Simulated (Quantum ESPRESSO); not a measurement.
**CuI (Marshite, F-43m): the Cu K absorption edge**

Aim: the near-edge shape at the Cu K edge of CuI (Marshite, F-43m), and what the core hole does to it.

Program: Quantum ESPRESSO 7.5. Level of theory: X-ray absorption near-edge structure, plane-wave PAW PBEsol, one-electron final states by a Lanczos continued fraction. Results are calculated unless marked as measured.

The database entry behind the starting cell differs from later determinations by our own check (about 0.15 % long (mineral sample)), so it need not match the best structure at ambient conditions.

**1. Set-up**

Symmetry: F-43m, No. 216, cubic system. The conventional cell has a = 6.063 Å, b = 6.063 Å, c = 6.063 Å, α = 90.00°, β = 90.00°, γ = 90.00°. Nearest to I lie 4 Cu at 2.63 Å. Nearest to Cu lie 4 I at 2.63 Å. Farther neighbours and most contacts between anions are not listed.

**2. Ground state of the crystal**

The ground state comes first: it tells whether the system has a gap, which decides how the excited electron is treated.

Contents of scf.in:

```
&control
   calculation='scf', prefix='x', pseudo_dir='../pp', outdir='tmp', tprnfor=.true.
/
&system
   ibrav=0, nat=2, ntyp=2, nbnd=13
   ecutwfc=60, ecutrho=340
   occupations='smearing', smearing='mv', degauss=0.015
/
&electrons
   conv_thr=2.0e-08, electron_maxstep=120
   mixing_beta=0.5
/
ATOMIC_SPECIES
I 1.0 I.pbesol-n-kjpaw.UPF
Cu3 1.0 Cu.pbesol-dn-kjpaw.UPF
CELL_PARAMETERS angstrom
  0.00000000 3.03150000 3.03150000
  3.03150000 0.00000000 3.03150000
  3.03150000 3.03150000 0.00000000
ATOMIC_POSITIONS crystal
I    0.00000000 0.00000000 0.00000000
Cu3  0.75000000 0.75000000 0.75000000
K_POINTS automatic
8 8 8 0 0 0
```

Contents of I.pbesol-n-kjpaw.ld1.in:

```
&input
   title='I', zed=53., rel=1, iswitch=3, dft='PBESOL',
   config='[Kr] 5s2 5p5 4d10 5d-1'
/
&inputp
   file_pseudopw='I.pbesol-n-kjpaw.UPF', author='',
   lpaw=.true.,
   pseudotype=3,
   lloc=-1,
   rcloc=2.1,
   which_augfun='PSQ',
   rmatch_augfun_nc=.true.,
   nlcc=.true.,
   new_core_ps=.true.,
   rcore=1.8,
   tm=.true.,
   lgipaw_reconstruction=.true., use_paw_as_gipaw=.true.
/
6
5S  1  0  2.00  0.00  1.50  1.80  0.0
5S  1  0  0.00  6.30  1.50  1.80  0.0
5P  2  1  5.00  0.00  1.80  2.00  0.0
5P  2  1  0.00  6.30  1.80  2.00  0.0
5D  3  2  0.00  0.50  1.60  2.10  0.0
5D  3  2  0.00  4.30  1.60  2.10  0.0
```

Contents of Cu.pbesol-dn-kjpaw.ld1.in:

```
&input
   title='Cu', zed=29., rel=1, iswitch=3, dft='PBESOL',
   config='[Ar] 4s1.5 4p0 3d9.5'
/
&inputp
   file_pseudopw='Cu.pbesol-dn-kjpaw.UPF', author='',
   lpaw=.true.,
   pseudotype=3,
   lloc=-1,
   rcloc=1.9,
   which_augfun='PSQ',
   rmatch_augfun_nc=.true.,
   nlcc=.true.,
   new_core_ps=.true.,
   rcore=1.0,
   tm=.true.,
   lgipaw_reconstruction=.true., use_paw_as_gipaw=.true.
/
6
4S  1  0  1.50  0.00  1.30  2.10  0.0
4S  1  0  0.00  6.10  1.30  2.10  0.0
4P  2  1  0.00  0.00  1.30  2.10  0.0
4P  2  1  0.00  6.30  1.30  2.10  0.0
3D  3  2  9.50  0.00  1.30  1.80  0.0
3D  3  2  0.00 -0.20  1.30  1.80  0.0
```

On the command line:

```bash
OMP_NUM_THREADS=1 mpirun --oversubscribe --bind-to none -np 4 pw.x -nk 4 -in scf.in > scf.out
```

The program printed:

```text
     [... banner and references ...]
using ibrav=0 with symmetry is DISCOURAGED, use correct ibrav instead

     G-vector sticks info
     --------------------

     Using Slab Decomposition

     bravais-lattice index     =            0
     lattice parameter (alat)  =       8.1016  a.u.
     unit-cell volume          =     376.0099 (a.u.)^3
     number of atoms/cell      =            2
     number of atomic types    =            2
     number of electrons       =        18.00
     number of Kohn-Sham states=           13
     kinetic-energy cutoff     =      60.0000  Ry
     charge density cutoff     =     340.0000  Ry
     scf convergence threshold =      2.0E-08
     mixing beta               =       0.5000
     number of iterations used =            8  plain     mixing
     Exchange-correlation= SLA  PW   PSX  PSC
                           (   1   4  10   8   0   0   0)

     celldm(1)=   8.101612  celldm(2)=   0.000000  celldm(3)=   0.000000
     celldm(4)=   0.000000  celldm(5)=   0.000000  celldm(6)=   0.000000

     crystal axes: (cart. coord. in units of alat)
               a(1) = (   0.000000   0.707107   0.707107 )
               a(2) = (   0.707107   0.000000   0.707107 )
               a(3) = (   0.707107   0.707107   0.000000 )

     reciprocal axes: (cart. coord. in units 2 pi/alat)
               b(1) = ( -0.707107  0.707107  0.707107 )
               b(2) = (  0.707107 -0.707107  0.707107 )
               b(3) = (  0.707107  0.707107 -0.707107 )

     ../pp/I.pbesol-n-kjpaw.UPF
     Pseudo is Projector augmented-wave + core cor, Zval =  7.0
     Shape of augmentation charge: PSQ
     Using radial grid of 1247 points,  6 beta functions with:
                l(1) =   0
                l(2) =   0
                l(3) =   1
                l(4) =   1
                l(5) =   2
                l(6) =   2
     Q(r) pseudized with 0 coefficients

     PseudoPot. #2 for Cu:     Pseudo is Projector augmented-wave + core cor, Zval = 11.0

     atomic species   valence    mass     pseudopotential
     I                 7.00     1.00000     I ( 1.00)
     Cu3              11.00     1.00000     Cu( 1.00)

     24 Sym. Ops. (no inversion) found

   Cartesian axes

     site n.     atom                  positions (alat units)
         1        I      tau(   1) = (   0.0000000   0.0000000   0.0000000  )
         2        Cu3    tau(   2) = (   1.0606602   1.0606602   1.0606602  )

     number of k points=    29  Marzari-Vanderbilt smearing, width (Ry)=  0.0150
                       cart. coord. in units 2pi/alat
        k(    1) = (   0.0000000   0.0000000   0.0000000), wk =   0.0039062
        k(    2) = (   0.0883883   0.0883883  -0.0883883), wk =   0.0312500
        k(    3) = (   0.1767767   0.1767767  -0.1767767), wk =   0.0312500
        k(    4) = (   0.2651650   0.2651650  -0.2651650), wk =   0.0312500
        k(    5) = (  -0.3535534  -0.3535534   0.3535534), wk =   0.0156250
[...]
k(   27) = (   0.0000000  -0.3535534   0.5303301), wk =   0.0937500
        k(   28) = (  -0.7071068   0.1767767  -0.0000000), wk =   0.0468750
        k(   29) = (  -0.7071068   0.3535534   0.0000000), wk =   0.0234375

     Dense  grid:    39693 G-vectors     FFT dimensions: (  48,  48,  48)

     Smooth grid:    23505 G-vectors     FFT dimensions: (  40,  40,  40)

     Initial potential from superposition of free atoms

     starting charge      17.9997, renormalised to      18.0000
     Starting wfcs are   13 randomized atomic wfcs
     Checking if some PAW data can be deallocated...

     per-process dynamical memory:    62.6 Mb

     Self-consistent Calculation

     iteration #  1     ecut=    60.00 Ry     beta= 0.50
     Davidson diagonalization with overlap
     ethr =  1.00E-02,  avg # of iterations =  4.3

     Threshold (ethr) on eigenvalues was too large:
     Diagonalizing with lowered threshold

[...]
WARNING: integrated charge=    18.00001591, expected=    18.00000000

     total energy              =    -583.35772242 Ry
     estimated scf accuracy    <       0.00000010 Ry

     iteration #  7     ecut=    60.00 Ry     beta= 0.50
     Davidson diagonalization with overlap
     ethr =  5.33E-10,  avg # of iterations =  3.3

     End of self-consistent calculation

          k = 0.0000 0.0000 0.0000 (  2891 PWs)   bands (ev):

    -8.4168   1.9928   1.9928   1.9928   3.7994   3.7994   5.6587   5.6587
     5.6587   6.6477  10.4819  10.4819  10.4819

          k = 0.0884 0.0884-0.0884 (  2930 PWs)   bands (ev):

    -8.3443   1.6864   1.9982   1.9982   3.7934   3.7934   5.0243   5.5421
     5.5421   7.3647  10.3729  10.7047  10.7047

          k = 0.1768 0.1768-0.1768 (  2929 PWs)   bands (ev):

    -8.1585   0.9699   2.0081   2.0081   3.7911   3.7911   4.3788   5.2857
     5.2857   7.8167  11.0292  11.0456  11.0456

          k = 0.2652 0.2652-0.2652 (  2953 PWs)   bands (ev):

    -7.9548   0.2873   2.0130   2.0130   3.8125   3.8125   4.0013   5.0453
     5.0453   7.7621  11.0727  11.0727  12.3910

          k =-0.3536-0.3536 0.3536 (  2938 PWs)   bands (ev):

    -7.8640   0.0122   2.0135   2.0135   3.8310   3.8310   3.8761   4.9452
     4.9452   7.7057  11.0188  11.0188  12.9206

          k = 0.1768 0.0000 0.0000 (  2938 PWs)   bands (ev):

[...]
k = 0.2652 0.0884-0.0884 (  2933 PWs)   bands (ev):

[...]
k = 0.3536 0.1768-0.1768 (  2952 PWs)   bands (ev):

[...]
k =-0.2652-0.4419 0.4419 (  2946 PWs)   bands (ev):

[...]
k =-0.1768-0.3536 0.3536 (  2954 PWs)   bands (ev):

[...]
k =-0.0884-0.2652 0.2652 (  2935 PWs)   bands (ev):

[...]
k = 0.0000-0.1768 0.1768 (  2944 PWs)   bands (ev):

[...]
k = 0.3536 0.0000 0.0000 (  2906 PWs)   bands (ev):

[...]
k = 0.4419 0.0884-0.0884 (  2945 PWs)   bands (ev):

[...]
k =-0.1768-0.5303 0.5303 (  2952 PWs)   bands (ev):

[...]
k = 0.0000-0.3536 0.3536 (  2968 PWs)   bands (ev):

[...]
k = 0.5303-0.0000 0.0000 (  2946 PWs)   bands (ev):

[...]
k = 0.0000-0.5303 0.5303 (  2964 PWs)   bands (ev):

[...]
k =-0.7071 0.0000 0.0000 (  2954 PWs)   bands (ev):

[...]
k = 0.3536 0.1768 0.0000 (  2948 PWs)   bands (ev):

[...]
k =-0.1768-0.3536 0.5303 (  2952 PWs)   bands (ev):

[...]
k =-0.1768-0.5303 0.7071 (  2939 PWs)   bands (ev):

[...]
k =-0.0884-0.4419 0.6187 (  2956 PWs)   bands (ev):

[...]
k = 0.0000-0.3536 0.5303 (  2965 PWs)   bands (ev):

    -7.7322   0.4919   1.1194   1.9192   3.7128   3.7801   4.0302   4.0849
     4.5640   9.4736  10.5710  11.2327  13.3027

          k =-0.7071 0.1768-0.0000 (  2952 PWs)   bands (ev):

    -7.6750   0.2035   1.5341   1.8241   3.7551   3.7741   3.8869   4.1028
     4.3099   8.9350   9.0992  13.3710  13.5328

          k =-0.7071 0.3536 0.0000 (  2996 PWs)   bands (ev):

    -7.6730   0.5015   1.0857   1.7755   3.7375   3.7406   3.8872   4.0587
     4.3983  10.1118  10.2036  11.6149  11.9478

     the Fermi energy is     6.3157 ev

     WARNING: integrated charge=    18.00001653, expected=    18.00000000

!    total energy              =    -583.35772252 Ry
     total all-electron energy =    -17534.296582 Ry
     estimated scf accuracy    <          2.1E-09 Ry
     smearing contrib. (-TS)   =       0.00000018 Ry
     internal energy E=F+TS    =    -583.35772271 Ry

     The total energy is F=E-TS. E is the sum of the following terms:
     one-electron contribution =     -68.81674003 Ry
     hartree contribution      =      52.25371735 Ry
     xc contribution           =     -59.87671895 Ry
     ewald contribution        =     -78.80705429 Ry
     one-center paw contrib.   =    -428.11092679 Ry

     convergence has been achieved in   7 iterations

     Forces acting on atoms (cartesian axes, Ry/au):

     atom    1 type  1   force =     0.00000000    0.00000000    0.00000000
     atom    2 type  2   force =    -0.00000000   -0.00000000   -0.00000000

     Total force =     0.000000     Total SCF correction =     0.000000

     XML data file, charge density, pseudopotentials, collected wavefunctions

=------------------------------------------------------------------------------=
   JOB DONE.
=------------------------------------------------------------------------------=
```

It took 6.7 s on 4 MPI ranks of Arm Neoverse V2, shared host; peak memory 0.1 GiB.

Absorbing atoms carry a label of their own (element plus a letter or digit), as the spectrum program needs them as separate species.

The mesh shows a gap of 0.99 eV, so the hole is first treated in a charged cell, without the excited electron.

**3. Spectrum without a core hole, Cu atom 2**

Without a hole the spectrum is the empty density of states of the right symmetry on the absorber, weighted by matrix elements. It needs only the small cell and serves as the baseline.

The absorber has 4 I at 2.63 Å (tetrahedral, site symmetry -43m).

Contents of xspectra.in:

```
&input_xspectra
   calculation='xanes_dipole', edge='K'
   prefix='x', outdir='tmp', xiabs=2, xe0=6.1532
   xonly_plot=.false., x_save_file='xanes.sav'
   xniter=3000, xcheck_conv=20, xerror=0.005
   xcoordcrys=.false., xepsilon(1)=1, xepsilon(2)=0, xepsilon(3)=0
/
&plot
   xnepoint=413, xemin=-10, xemax=45, terminator=.true., cut_occ_states=.true.
   xgamma=0.4
/
&pseudos
   filecore='../Cu.wfc'
/
&cut_occ
   cut_desmooth=0.1, cut_stepl=0.05, cut_stepu=0.05, cut_ierror=1e-5
/
5 5 5 0 0 0
```

On the command line:

```bash
OMP_NUM_THREADS=1 mpirun --oversubscribe --bind-to none -np 4 xspectra.x -nk 4 -in xspectra.in > xspectra.out
```

The program printed:

```text
     [... banner and references ...]
Reading input_file

     calculation: xanes_dipole

     xepsilon  [cartesian coordinates]:   1.000000   0.000000   0.000000

     xonly_plot: FALSE
        => complete calculation: Lanczos + spectrum plot

     filecore (core-wavefunction file): ../Cu.wfc

     main plot parameters:
        cut_occ_states: TRUE
        gamma_mode:  constant
        -> using xgamma [eV]:  0.40
        xemin [eV]: -10.00
        xemax [eV]:  45.00
        xnepoint:  413
        xe0 [eV]:   6.153200 (energy zero read in input file)

[...]
Results of STEP 1 successfully written in x_save_file
     x_save_file name:
     ->  xanes.sav
     x_save_file version:  2

     ... End STEP 1 ...

     ... Begin STEP 2 ...

     The spectrum is calculated using the following parameters:
        xe0 [eV]:    6.1532
        the occupied states are elimintate from the spectrum
        xemin [eV]: -10.00
        xemax [eV]:  45.00
        xnepoint:  413
        constant broadening parameter [eV]:    0.400
        Core level energy [eV]:  -8979.
         (from electron binding energy of neutral atoms in X-ray data booklet)

     Cross-section successfully written in xanes.dat

     ... End STEP 2 ...

                                END JOB XSpectra
```

The job ended after 19 s (4 MPI ranks; peak memory 0.08 GiB).

The core hole lives too briefly for so narrow a line (tabulated full width 1.6 eV). The run keeps xgamma small, and the tables are broadened afterwards: Lorentzian half width 0.78 eV up to 4 eV, rising linearly to 1.75 eV at 25 eV (not a setting of the program: the run's 0.4 eV curve was folded afterwards with a further Lorentzian).

The Cu K spectrum, Cu atom 2, no core hole (energy from the lowest empty level; intensity scaled to a mean of 1 over the first 20 eV; folded afterwards to Lorentzian half width 0.78 eV up to 4 eV, rising linearly to 1.75 eV at 25 eV; the points at xe0, where the cut of filled states can leave a spike, are interpolated):

```
E (eV)  intensity
  -2.0       0.08
  -1.5       0.09
  -1.0       0.10
  -0.5       0.12
   0.0       0.15
   0.5       0.19
   1.0       0.25
   1.5       0.35
   2.0       0.46
   2.5       0.56
   3.0       0.69
   3.5       0.91
   4.0       1.16
   4.5       1.31
   5.0       1.26
   5.5       1.13
   6.0       0.98
   6.5       0.92
   7.0       1.00
   7.5       1.17
   8.0       1.27
   8.5       1.16
   9.0       1.07
   9.5       1.05
  10.0       1.03
  10.5       0.99
  11.0       1.05
  11.5       1.25
  12.0       1.46
  12.5       1.47
  13.0       1.33
  13.5       1.20
  14.0       1.12
  14.5       1.04
  15.0       0.98
  15.5       0.95
  16.0       0.96
  16.5       1.04
  17.0       1.14
  17.5       1.20
  18.0       1.17
  18.5       1.11
  19.0       1.05
  19.5       1.02
  20.0       0.99
  20.5       0.97
  21.0       0.96
  21.5       0.98
  22.0       1.03
  22.5       1.12
  23.0       1.21
  23.5       1.26
  24.0       1.23
  24.5       1.16
  25.0       1.08
  25.5       1.03
  26.0       1.00
  26.5       1.00
  27.0       1.01
  27.5       1.06
  28.0       1.12
  28.5       1.22
  29.0       1.32
  29.5       1.41
  30.0       1.45
  30.5       1.46
  31.0       1.45
  31.5       1.43
  32.0       1.40
```

Main maxima below 30 eV (height): 4.6 eV (1.32), 7.9 eV (1.27), 12.2 eV (1.49), 17.5 eV (1.20) and 23.5 eV (1.26). A K edge sees empty p states on the absorber.

**4. Supercell without a hole, the energy reference**

The photon energy needs a difference of total energies, so the cell and mesh of the coming hole run are first run without a hole.

Contents of scf.in:

```
&control
   calculation='scf', prefix='x', pseudo_dir='../pp', outdir='tmp', tprnfor=.true.
/
&system
   ibrav=0, nat=8, ntyp=2, nbnd=40
   ecutwfc=60, ecutrho=340
   occupations='fixed'
/
&electrons
   conv_thr=8.0e-08, electron_maxstep=120
   mixing_beta=0.5
/
ATOMIC_SPECIES
I 1.0 I.pbesol-n-kjpaw.UPF
Cu 1.0 Cu.pbesol-dn-kjpaw.UPF
CELL_PARAMETERS angstrom
  0.00000000 0.00000000 6.06300000
  6.06300000 0.00000000 0.00000000
  0.00000000 6.06300000 0.00000000
ATOMIC_POSITIONS crystal
I    0.00000000 0.00000000 0.00000000
I    0.00000000 0.50000000 0.50000000
I    0.50000000 0.50000000 0.00000000
I    0.50000000 0.00000000 0.50000000
Cu   0.75000000 0.75000000 0.75000000
Cu   0.75000000 0.25000000 0.25000000
Cu   0.25000000 0.25000000 0.75000000
Cu   0.25000000 0.75000000 0.25000000
K_POINTS automatic
3 3 3 0 0 0
```

On the command line:

```bash
OMP_NUM_THREADS=1 mpirun --oversubscribe --bind-to none -np 4 pw.x -nk 4 -in scf.in > scf.out
```

The program printed:

```text
     [... banner and references ...]
[banner, memory and clock lines left out]
Found identity + (  0.0000 -0.5000 -0.5000) symmetry
     This is a supercell, fractional translations are disabled
     using ibrav=0 with symmetry is DISCOURAGED, use correct ibrav instead

     G-vector sticks info

     bravais-lattice index     =            0
     lattice parameter (alat)  =      11.4574  a.u.
     unit-cell volume          =    1504.0397 (a.u.)^3
     number of atoms/cell      =            8
[...]
atom    2 type  1   force =     0.00000000    0.00000000    0.00000000
     atom    3 type  1   force =     0.00000000    0.00000000    0.00000000
[...]
atom    7 type  2   force =    -0.00000187    0.00000187   -0.00000187
     atom    8 type  2   force =     0.00000187   -0.00000187   -0.00000187

     Total force =     0.000006     Total SCF correction =     0.000013
     SCF correction compared to forces is large: reduce conv_thr to get better values

     XML data file, charge density, pseudopotentials, collected wavefunctions
[key lines of the parts left out:]
!    total energy              =   -2333.42996482 Ry
convergence has been achieved in   9 iterations
```

Elapsed: 22 s, on 4 MPI ranks; peak memory 0.3 GiB; 89 s of CPU time.

Reference energy: -954265.021 eV with the cores included.

(Continued in part 2 of 4.)

[Banner, clock and machine lines of the logs are left out without a mark of their own.]

[Logs are printed without paths, hosts, clocks, repeated set-up lines and the standing remarks that a program may print on its own settings, such as how far it seeks lower states.]

[Hosts, paths, dates, database ids (printed as entryN), source tags and the programs' standing remarks are cut or masked in the printed files.]

[Lists of maxima count a maximum above −3 eV only where it reaches 4 % of the highest in the window and stands out from its surroundings by 2 % of it (1.5 % where it reaches 55 %); shoulders and weaker maxima are passed over, and of the rest the first, up to two pre-edge ones and the few strongest are named.]
